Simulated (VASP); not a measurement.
# H on Co(0001): binding against coverage, part 4 of 12

Aim: adsorption energy and work function of H on Co(0001) from low coverage to a full layer.

VASP 6.6.1, plane waves and PAW; the level of theory is named at each step.

Still holding for the runs below: The magnetic state follows from one typed start and may not be the lowest.

So far. Step 5 (Relaxing the slab, cell 1 x 1, k-mesh 12×12×1): The run ended after 5 ionic steps, 0.019 eV below its first step, once the forces on the free atoms met EDIFFG = -0.03. Step 6 (The vacuum level, cell 1 x 1, k-mesh 12×12×1): The vacuum level lies 4.91 eV above the Fermi level at the upper face; the two faces differ by 0.06 eV, the step that the slab's dipole of -0.002 e·Å makes.

### Step 7. Relaxing the adsorbate, coverage 1/1, k-mesh 12×12×1

This step: PBE, spin-polarised from a ferromagnetic start; plane waves and PAW (Co, H) (VASP 6.6.1).

System of this step: Co4H (Co(0001)). The cell holds 5 atoms: 4 Co and 1 H. Cell: a = 2.488 Å, b = 2.488 Å, c = 21.037 Å, α = 90.0°, β = 90.0°, γ = 60.0°. It derives from Co. 1 H over fcc sites of a 1 x 1 cell of Co(0001). Vacuum lies along c.

The adsorbate starts over a high-symmetry site, and it relaxes with the upper layers within that symmetry.

Input file INCAR:

```
SYSTEM = Co4H
PREC = Normal
ENCUT = 320
EDIFF = 1E-05
NELM = 120
ISMEAR = 1
SIGMA = 0.15
LREAL = .FALSE.
ALGO = Fast
GGA = PE
NBANDS = 32
ISPIN = 2
MAGMOM = 2 2 2 2 0
LASPH = .TRUE.
LMAXMIX = 4
LORBIT = 11
LWAVE = .FALSE.
LCHARG = .FALSE.
KPAR = 8
IBRION = 2
NSW = 45
ISIF = 2
EDIFFG = -0.03
POTIM = 0.4
MAXMIX = 40
IDIPOL = 3
LDIPOL = .TRUE.
DIPOL = 0.5 0.5 0.536
```

Input file POSCAR:

```
Co4H
1.0
    2.4880051211      0.0000000000      0.0000000000
    1.2440025606      2.1546756396      0.0000000000
    0.0000000000      0.0000000000     21.0369379516
Co H
4 1
Selective dynamics
Direct
    0.6666666700      0.6666666700      0.3565157600  F F F
    0.0000000000      0.0000000000      0.4521719200  F F F
    0.6666666700      0.6666666700      0.5499533300  T T T
    0.0000000000      0.0000000000      0.6422520400  T T T
    0.3333333300      0.3333333300      0.6802803800  T T T
```

Input file KPOINTS:

```
Automatic mesh
0
Gamma
12 12 1
0 0 0
```

Potentials, in the order of the species: Co and H (PBE family, release 64).

Command:

```console
> mpirun -np 8 vasp_std
```

Output:

```text
[banner, memory and clock lines left out]
running    8 mpi-ranks, on    1 nodes
 distrk:  each k-point on    1 cores,    8 groups
 distr:  one band on    1 cores,    1 groups

 POSCAR found type information on POSCAR CoH
 POSCAR found :  2 types and       5 ions
 [... a notice as in an earlier step ...]

 LDA part: xc-table for (Slater+PW92), standard interpolation
 POSCAR, INCAR and KPOINTS ok, starting setup
 FFT: planning ... GRIDC
 FFT: planning ... GRID_SOFT
 FFT: planning ... GRID
 WAVECAR not read
 entering main loop
       N       E                     dE             d eps       ncg     rms          rms(c)
DAV:   1     0.215893720094E+03    0.21589E+03   -0.12268E+04  2432   0.852E+02
DAV:   2    -0.213474361070E+02   -0.23724E+03   -0.21979E+03  2504   0.239E+02
DAV:   3    -0.347102260197E+02   -0.13363E+02   -0.13040E+02  2864   0.794E+01
DAV:   4    -0.348807305716E+02   -0.17050E+00   -0.17045E+00  2832   0.957E+00
DAV:   5    -0.348873656232E+02   -0.66351E-02   -0.66350E-02  3840   0.128E+00    0.219E+01
RMM:   6    -0.440196272178E+02   -0.91323E+01   -0.34073E+01  2433   0.518E+01    0.352E+01
RMM:   7    -0.587711317091E+02   -0.14752E+02   -0.66246E+00  2441   0.174E+01    0.525E+01
RMM:   8    -0.311985819964E+02    0.27573E+02   -0.23685E+00  2445   0.140E+01    0.192E+01
RMM:   9    -0.392875964869E+02   -0.80890E+01   -0.55676E+00  2457   0.179E+01    0.397E+01
RMM:  10    -0.296596849013E+02    0.96279E+01   -0.26039E+00  2449   0.149E+01    0.138E+01
RMM:  11    -0.307606493287E+02   -0.11010E+01   -0.12754E+00  2452   0.901E+00    0.207E+01
RMM:  12    -0.292763862226E+02    0.14843E+01   -0.60565E-01  2447   0.698E+00    0.714E+00
RMM:  13    -0.293016367915E+02   -0.25251E-01   -0.92508E-02  2454   0.197E+00    0.387E+00
RMM:  14    -0.299691283534E+02   -0.66749E+00   -0.35231E-01  2494   0.303E+00    0.379E+00
RMM:  15    -0.301963081162E+02   -0.22718E+00   -0.17282E-01  2483   0.178E+00    0.255E+00
RMM:  16    -0.302568421237E+02   -0.60534E-01   -0.20912E-02  2481   0.731E-01    0.147E+00
RMM:  17    -0.302956333589E+02   -0.38791E-01   -0.59421E-03  2503   0.366E-01    0.106E+00
RMM:  18    -0.303418450630E+02   -0.46212E-01   -0.75524E-03  2469   0.398E-01    0.908E-01
RMM:  19    -0.303815112178E+02   -0.39666E-01   -0.13250E-02  2519   0.435E-01    0.807E-01
RMM:  20    -0.303986675956E+02   -0.17156E-01   -0.56542E-03  2480   0.316E-01    0.481E-01
RMM:  21    -0.304231515983E+02   -0.24484E-01   -0.15768E-03  2460   0.189E-01    0.549E-01
RMM:  22    -0.304590020187E+02   -0.35850E-01   -0.28740E-03  2514   0.206E-01    0.416E-01
RMM:  23    -0.305090830418E+02   -0.50081E-01   -0.33837E-03  2558   0.199E-01    0.189E-01
RMM:  24    -0.305402676523E+02   -0.31185E-01   -0.13383E-03  2454   0.126E-01    0.973E-02
RMM:  25    -0.305490586420E+02   -0.87910E-02   -0.50194E-04  2388   0.814E-02    0.826E-02
RMM:  26    -0.305508194774E+02   -0.17608E-02   -0.18446E-04  2184   0.446E-02    0.620E-02
RMM:  27    -0.305508369970E+02   -0.17520E-04   -0.32739E-05  1873   0.310E-02    0.274E-02
RMM:  28    -0.305509407622E+02   -0.10377E-03   -0.18785E-05  1741   0.183E-02    0.297E-02
RMM:  29    -0.305512014603E+02   -0.26070E-03   -0.16973E-05  1719   0.162E-02    0.223E-02
RMM:  30    -0.305512800739E+02   -0.78614E-04   -0.48012E-06  1572   0.998E-03    0.144E-02
RMM:  31    -0.305513418490E+02   -0.61775E-04   -0.36447E-06  1508   0.721E-03    0.973E-03
RMM:  32    -0.305514268771E+02   -0.85028E-04   -0.33207E-06  1452   0.609E-03    0.700E-03
RMM:  33    -0.305514500610E+02   -0.23184E-04   -0.88600E-07  1254   0.448E-03    0.652E-03
RMM:  34    -0.305514598199E+02   -0.97588E-05   -0.37501E-07  1071   0.346E-03
   1 F= -.30551460E+02 E0= -.30550778E+02  d E =-.305515E+02  mag=     6.4077
 curvature:   0.00 expect dE= 0.000E+00 dE for cont linesearch  0.000E+00
 trial: gam= 0.00000 g(F)=  0.274E-01 g(S)=  0.000E+00 ort = 0.000E+00 (trialstep = 0.100E+01)
 search vector abs. value=  0.274E-01
 bond charge predicted
       N       E                     dE             d eps       ncg     rms          rms(c)
DAV:   1    -0.305699480964E+02   -0.18498E-01   -0.18552E+00  2712   0.641E+00    0.785E-01
RMM:   2    -0.305702004258E+02   -0.25233E-03   -0.24484E-02  2432   0.136E+00    0.437E-01
RMM:   3    -0.305729961045E+02   -0.27957E-02   -0.44071E-03  2451   0.457E-01    0.281E-01
RMM:   4    -0.305740922682E+02   -0.10962E-02   -0.10530E-03  2467   0.225E-01    0.161E-01
RMM:   5    -0.305742256071E+02   -0.13334E-03   -0.29321E-04  2506   0.120E-01    0.100E-01
RMM:   6    -0.305741552710E+02    0.70336E-04   -0.78379E-05  2301   0.534E-02    0.600E-02
RMM:   7    -0.305742413890E+02   -0.86118E-04   -0.19081E-05  1748   0.306E-02    0.236E-02
RMM:   8    -0.305743115263E+02   -0.70137E-04   -0.93915E-06  1608   0.191E-02    0.118E-02
RMM:   9    -0.305743372182E+02   -0.25692E-04   -0.26822E-06  1528   0.963E-03    0.894E-03
RMM:  10    -0.305743683820E+02   -0.31164E-04   -0.12038E-06  1488   0.708E-03    0.724E-03
RMM:  11    -0.305743751884E+02   -0.68064E-05   -0.43304E-07  1290   0.451E-03
   2 F= -.30574375E+02 E0= -.30573772E+02  d E =-.229154E-01  mag=     6.4134
[... from here on, the cycles between the ionic steps are left out ...]
   3 F= -.30593043E+02 E0= -.30592552E+02  d E =-.415833E-01  mag=     6.4229
   4 F= -.30593052E+02 E0= -.30592560E+02  d E =-.415924E-01  mag=     6.4227
   5 F= -.30593860E+02 E0= -.30593342E+02  d E =-.807814E-03  mag=     6.4278
   6 F= -.30595032E+02 E0= -.30594452E+02  d E =-.198016E-02  mag=     6.4425
   7 F= -.30595636E+02 E0= -.30595055E+02  d E =-.603656E-03  mag=     6.4455
   8 F= -.30597048E+02 E0= -.30596477E+02  d E =-.201516E-02  mag=     6.4576
   9 F= -.30598498E+02 E0= -.30597931E+02  d E =-.346523E-02  mag=     6.4770
  10 F= -.30598677E+02 E0= -.30598106E+02  d E =-.364462E-02  mag=     6.4840
 curvature:  -6.92 expect dE=-0.994E-03 dE for cont linesearch -0.106E-06
 trial: gam= 0.37053 g(F)=  0.144E-03 g(S)=  0.000E+00 ort = 0.744E-05 (trialstep = 0.138E+01)
 search vector abs. value=  0.646E-03
 bond charge predicted
       N       E                     dE             d eps       ncg     rms          rms(c)
DAV:   1    -0.305985817782E+02    0.86494E-04   -0.11926E-01  2608   0.156E+00    0.135E-01
RMM:   2    -0.305987952542E+02   -0.21348E-03   -0.11101E-03  2416   0.285E-01    0.125E-02
RMM:   3    -0.305988248085E+02   -0.29554E-04   -0.23837E-04  2384   0.100E-01    0.940E-03
RMM:   4    -0.305988410275E+02   -0.16219E-04   -0.46753E-05  2017   0.443E-02    0.341E-03
RMM:   5    -0.305988486565E+02   -0.76290E-05   -0.74943E-06  1527   0.191E-02
  11 F= -.30598849E+02 E0= -.30598264E+02  d E =-.171652E-03  mag=     6.4878
 trial-energy change:   -0.000172  1 .order   -0.000134   -0.000202   -0.000065
 step:   2.0361(harm=  2.0361)  dis= 0.00780  next Energy=   -30.598826 (dE=-0.149E-03)
 reached required accuracy - stopping structural energy minimisation
```

Run time: 91 s. Hardware: 8 MPI ranks of AMD EPYC 7R43, shared host; peak memory 1.2 GiB.

From OUTCAR (step 7):

```text
   k-points           NKPTS =     19   k-points in BZ     NKDIM =     19   number of bands    NBANDS=     32

   NELECT =      37.0000    total number of electrons

 dipolmoment           0.000000      0.000000     -0.003602 electrons x Angstroem

 E-fermi :   1.1573

 spin component 1
 k-point     1 :       0.0000    0.0000    0.0000
  band No.  band energies     occupation
    ...
     21       0.0929      1.00000
     22       0.0929      1.00000
     23       0.2009      1.00000
     24       0.2009      1.00000
     25       0.9339      1.02813
     26       5.5460      0.00000
     27       5.8364      0.00000
     28       6.9862      0.00000
     29       7.9539      0.00000
     30       9.9224      0.00000
    ...

 k-point     2 :       0.0833    0.0000    0.0000
  band No.  band energies     occupation
    ...
     20      -0.2731      1.00000
     21      -0.0821      1.00000
     22       0.0898      1.00000
     23       0.2196      1.00000
     24       0.5441      1.00000
     25       1.7274     -0.00000
     26       5.7671      0.00000
     27       6.0510      0.00000
     28       7.2125      0.00000
     29       8.1245      0.00000
    ...

  Total       -0.5983745     -0.5983745     -0.6878045     -0.0000000      0.0000000      0.0000000
  in kB       -8.5009591     -8.5009591     -9.7714693     -0.0000000      0.0000000      0.0000000
  external PRESSURE =      -8.9244625 kB  Pullay stress =       0.0000000 kB

 POSITION                                       TOTAL-FORCE (eV/Angst)
 -----------------------------------------------------------------------------------
      2.48801      1.43645      7.50000        -0.000000     -0.000000      0.285810
      0.00000      0.00000      9.51231        -0.000000     -0.000000     -0.286036
      2.48801      1.43645     11.54837         0.000000      0.000000     -0.015868
      1.24400      2.15468     13.53722         0.000000      0.000000      0.015274
      1.24400      0.71823     14.45226         0.000000      0.000000      0.000820
 -----------------------------------------------------------------------------------
    total drift:                                0.000012      0.000007     -0.007694

  FREE ENERGIE OF THE ION-ELECTRON SYSTEM (eV)
  ---------------------------------------------------
  free  energy   TOTEN  =       -30.5988486565 eV

  energy  without entropy=      -30.5970946007  energy(sigma->0) =      -30.59826397

 vacuum level on the upper side and lower side of the slab         5.622         5.699

 magnetization (x)
# of ion       s       p       d       tot
------------------------------------------
    1       -0.005  -0.029   1.848   1.813
    2       -0.011  -0.046   1.779   1.722
    3       -0.008  -0.045   1.743   1.689
    4       -0.005  -0.017   1.341   1.319
    5       -0.017   0.001   0.000  -0.016
--------------------------------------------------
tot         -0.047  -0.137   6.711   6.527

[... 7 parts as in an earlier step ...]

[... 15 further parts left out ...]
```

Relaxation path:

```csv
step,energy less that of the first step (eV),largest force (eV/Å)
1,0.0000,0.6447
2,-0.0229,0.4526
3,-0.0416,0.1224
4,-0.0416,0.1118
5,-0.0424,0.0736
6,-0.0436,0.1411
7,-0.0442,0.1199
8,-0.0456,0.0820
9,-0.0470,0.0303
10,-0.0472,0.0500
11,-0.0474,0.0159
```

The atoms that moved most (Å):

```csv
atom,dx,dy,dz,length
H5,0.000,0.000,0.141,0.141
Co4,0.000,0.000,0.026,0.026
Co3,0.000,0.000,-0.021,0.021
```

The relaxed structure:

```xyz
5
Lattice="2.4880 0.0000 0.0000 1.2440 2.1547 0.0000 0.0000 0.0000 21.0369" Properties=species:S:1:pos:R:3
Co    2.4880    1.4365    7.5000
Co    0.0000    0.0000    9.5123
Co    2.4880    1.4365   11.5484
Co    0.0000    0.0000   13.5372
H     1.2440    0.7182   14.4523
```

This step gave:

| Quantity | Value |
| --- | --- |
| electronic cycles | 100 |
| electrons | 37 |
| free energy (TOTEN) | -30.60 eV |
| energy at zero smearing | -30.60 eV |
| Fermi energy | 1.157 eV |
| moment of the cell, from the last line of the log | 6.488 μB |
| dipole moment | 0, 0, -0.003602 e·Å |

Spin moment in the PAW sphere by atom:

```csv
atom,spin moment in the PAW sphere (μB)
Co1,1.81
Co2,1.72
Co3,1.69
Co4,1.32
H5,-0.02
```

The run ended after 11 ionic steps, 0.047 eV below its first step, once the forces on the free atoms met EDIFFG = -0.03.

(Part 4 of 12 ends here.)

[Lines on the potential files, build, host, timing and source positions are cut from VASP's logs without a mark.]

[Logs are printed without paths, hosts, clocks, repeated set-up lines and the standing remarks that a program may print on its own settings, such as how far it seeks lower states.]

[Hosts, paths, dates, database ids (printed as entryN), source tags and the programs' standing remarks are cut or masked in the printed files.]

[Runs that stopped without an error message from VASP are left out.]

[In band tables of VASP the shares of atoms and orbitals are scaled to a sum of 1 inside the atoms' spheres.]
